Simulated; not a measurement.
## ThS in the wurtzite structure

The computed numbers are results of LDA, scalar-relativistic (no spin polarisation) in a plane-wave PAW code at 420 eV, Γ-centred 10×10×4 mesh, 0.05 eV Gaussian smearing; PAW files: the program's generated set soft_2.

```
CELL_PARAMETERS angstrom
3.71654 0.00000 0.00000
-1.85827 3.21862 0.00000
0.00000 0.00000 8.96864
ATOMIC_POSITIONS crystal
Th 0.66667 0.33333 0.96261
Th 0.33333 0.66667 0.46261
S 0.66667 0.33333 0.66259
S 0.33333 0.66667 0.16259
```

This is a trial structure; measured cells of the compound in the Crystallography Open Database are in space group Fm-3m (rock salt).

The cell is relaxed to zero pressure at this level.

The cell has space group P6_3mc (read at 0.01 Å). In it the stress is 0.03, 0.03, 0.02, 0.00, 0.00, 0.00 GPa and the largest force component 0.002 eV/Å. Each change below starts from this cell, without further relaxation. Stress is in GPa, positive in compression, in the order xx, yy, zz, yz, xz, xy; energies are counted from the cell above and are free energies with the smearing's entropy, which match forces and stress in a metal.

Question: One atom was moved along a Cartesian axis, and these forces appeared. Which atom, and about how far?
```tsv
atom	Fx (eV/Å)	Fy	Fz
Th1	0.000	0.000	-0.960
Th2	0.000	0.000	0.094
S3	0.000	0.000	0.338
S4	0.000	0.000	0.528
```

Answer: Atom 1 (Th) is moved by 0.08 Å along z; the energy changes by 39.1 meV per cell.

Question: What stress follows from an engineering strain of 2 % in zz, atoms carried along?

Answer: -1.08, -1.08, -4.35, 0.00, 0.00, 0.00 GPa; the energy changes by 29.6 meV per cell.
| atom | Fx (eV/Å) | Fy | Fz |
| --- | --- | --- | --- |
| Th1 | 0.000 | 0.000 | -0.046 |
| Th2 | 0.000 | 0.000 | -0.046 |
| S3 | 0.000 | 0.000 | 0.046 |
| S4 | 0.000 | 0.000 | 0.046 |
The change of the stress over the strain gives a clamped-atom stiffness of about 219 GPa for this component, a secant value that lies under the elastic constant in tension and over it in compression, by several per cent for each per cent of strain.
In a harmonic crystal the energy would rise by V(½Cε² − σ₀ε), with σ₀ the stress of the unstrained cell, = 28.9 meV, which matches.

For elements this heavy, spin–orbit coupling would shift levels and gaps; it isn't included here.

Timing: 3 timed runs behind this (LDA single point; inputs of 4 atoms) took 4.6 to 31 s of wall time each, on 4 threads of Arm Neoverse N1. Launch command: `dft run input.yaml --threads 4 --pin off --max-ram 4096MiB --backend cpu --events-out ev --progress --plain --runs-dir out`. The hosts were shared, so the times are rough. The program was a development build.
